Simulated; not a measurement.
BeBr2 (CdI2 type), relaxed with r2SCAN+rVV10: space group P-3m1 (No. 164), trigonal; conventional cell a = 3.485 Å, c = 6.100 Å, 21.39 Å³ an atom. Around Be lie 6 Br at 2.43 Å; around Br lie 3 Be at 2.43 Å. One-shot G0W0@PBE on a 6×6×4 mesh (contour deformation, no spin-orbit coupling), from a PBE gap of 4.264 eV over the mesh points (the G0W0 gap is indirect on the mesh); the number N of bands summed and the screening cutoff rise together. Note: simulated data, non-magnetic, for a generated structure that need not be the stable one.

```tsv
N	cutoff (eV)	1000/N	G0W0 gap (eV)
153	100	6.536	5.879
359	180	2.786	6.044
```

**Lay a straight line in 1000/N through these rows.** The slope is -0.0440 eV per unit of 1000/N and the intercept 6.167 eV.

**Predict the gap at N = 690 (260 eV).** 6.167 + (-0.0440) × 1.449 = 6.103 eV; the run gives 6.099 eV, -0.004 eV from the line.

**With that run's result added, what limit do the last two rows suggest?** Their slope is (6.099 − 6.044)/(1.449 − 2.786) = -0.0411, which meets 1/N = 0 at 6.16 eV, against 6.167 eV from the first line. The two lines nearly agree; the k mesh isn't extrapolated.

Spin-orbit coupling is left out.

Cost: 3 timed runs behind this (inputs of 3 atoms) took 35 to 43 s of wall time each, on one NVIDIA H100 GPU, with 2 threads of AMD EPYC 7R13 (Zen 3). The hosts were shared with other jobs. The program was a development build.
